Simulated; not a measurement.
System: CeGa$_{2}$Pd$_{2}$, a cell derived from the structure in space group 129 by a strain and random displacements, 10 atoms in the cell.

```xyz
10
Lattice="4.4252 0.0016 -0.0617 0.0016 4.3271 -0.0112 -0.1411 -0.0257 9.9775" Properties=species:S:1:pos:R:3 pbc="T T T"
Ce    3.6837    3.5157    3.0302
Ce    1.4252    1.3547    8.1007
Ga    3.6975    1.4507    5.4795
Ga    1.4691    3.4892    5.6080
Ga    3.6035    3.5429    9.3040
Ga    1.4852    1.4041    1.8171
Pd    3.7768    1.3652    0.5724
Pd    1.4776    3.5142    0.6909
Pd    3.6153    3.4726    6.7749
Pd    1.5236    1.3345    4.2850
```

Code and potentials: built-in PAW hard set, 700 eV. Settings: k-mesh 3×3×1 Γ-centred; Fermi–Dirac smearing of 0.15 eV; no spin polarisation; no spin–orbit coupling.

Plain PBE gives:

- Pressure: 2.98 GPa

```
atom  Fx (eV/Å)  Fy (eV/Å)  Fz (eV/Å)
 Ce1      0.052      0.190      0.377
 Ce2     -0.028     -0.026     -0.346
 Ga3      0.363     -1.019     -0.092
 Ga4     -0.590      0.221     -0.143
 Ga5     -0.277     -0.315     -0.368
 Ga6      0.578     -0.522      0.606
 Pd7     -0.571      0.265     -0.096
 Pd8      0.317      0.444     -0.671
 Pd9      0.520      0.905      0.667
Pd10     -0.364     -0.143      0.066
```

Q: What changes under r²SCAN?

A: The pressure decreases by 2.94 GPa to 0.04 GPa; the forces move by 88 meV/Å (rms):

```csv
atom,Fx (eV/Å),Fy (eV/Å),Fz (eV/Å)
Ce1,0.045,0.195,0.418
Ce2,-0.024,-0.018,-0.389
Ga3,0.343,-0.963,-0.077
Ga4,-0.562,0.200,-0.151
Ga5,-0.241,-0.305,-0.231
Ga6,0.533,-0.509,0.482
Pd7,-0.512,0.253,-0.117
Pd8,0.274,0.417,-0.648
Pd9,0.486,0.854,0.559
Pd10,-0.342,-0.125,0.152
```

The stress includes the program's correction for the finite plane-wave basis.

The k-mesh is coarse, so these values belong to this mesh and can lie far from the converged ones. The open f shell is treated without spin here, so this is a model state and not the ground state. With an open f shell the self-consistent state may not be the lowest one. Potentials made with PBE were used with another functional (at least in: built-in PAW hard set, 700 eV (r²SCAN)).
